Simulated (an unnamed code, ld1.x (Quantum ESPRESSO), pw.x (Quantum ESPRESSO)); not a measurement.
## boron (B): does the TM potential hold in the solid?

ld1.x (Quantum ESPRESSO) 7.5 input, shortened:

```
&input
   title='B', zed=5., rel=1, dft='PBESOL', iswitch=3,
   config='[He] 2s2 2p1'
 /
 &inputp
   pseudotype=2, tm=.true., lloc=-1, rcloc=1.20,
   nlcc=.true., rcore=1.05
 /
2
2S  1  0   2.00   0.00  1.60  1.60  0.0
2P  2  1   1.00   0.00  3.10  3.10  0.0
 &test
   configts(1)='2s2 2p1'
 /
```

Atomic tests: cutoffs needed: 18 Ry and 45 Ry (the cutoffs (Ry, on a coarse ladder) from which the occupation-weighted sum of valence levels, in a spherical-Bessel basis at the reference potential, stays within 10 and 1 mRy of its value at 400 Ry); ghost test: no extra level below or beside the all-electron valence levels (s, p, d, f tested) (spherical-Bessel basis up to 400 Ry, 20 bohr box); largest excitation error: +269 meV (all-electron minus pseudo) for 2s1 2p0, out of 7 test configurations.

Crystal test: diamond B in pw.x 7.5, no spin, 11³ k-points, Fermi–Dirac smearing 0.01 Ry, cutoffs 55/220 Ry. The reference is all-electron LAPW (unnamed code) with the same functional, mesh and smearing; V0 and B0 come from Birch–Murnaghan fits to the pressures at five volumes. Errors are pseudo minus all-electron; Δ is the rms difference of the E(V) curves that follow from these fits, minima aligned, over ±6 % about the mean V0. Mesh and smearing are coarse, so the numbers serve the comparison and aren't converged zero-temperature values; the lattice is a test structure that the element need not adopt.

```
V (Å³/atom)  P all-electron (GPa)  P pseudo (GPa)
      7.786                 10.30          -22.33
      7.991                  4.90          -24.91
      8.196                  0.07          -27.16
      8.401                 -4.24          -29.11
      8.606                 -8.09          -30.82
```

All-electron: a0 = 4.033 Å (V0 = 8.20 Å³/atom), B0 = 182.1 GPa.

Pseudopotential: mean pressure error (GPa): -27.45. The pressure does not cross zero within the volumes sampled, so no fit is given. The largest radius (3.10 bohr) exceeds half the bond length (1.65 bohr), so the spheres overlap, which is one possible source of error among others. This is a poor potential for the solid.

At the middle volume, how do free energy and pressure move when the wave cutoff is lowered (ecutrho kept at four times it)?

```tsv
cutoff (Ry)	shift of F (meV/atom)	shift of P (GPa)
25	+20.5	-0.10
33	+15.9	+0.06
44	+6.4	-0.31
```

The run at the middle volume (56 k-points, 7 iterations) took about 4.8 s on one core of a shared host (Neoverse-V1, 32 threads, 247 GiB, load 17).
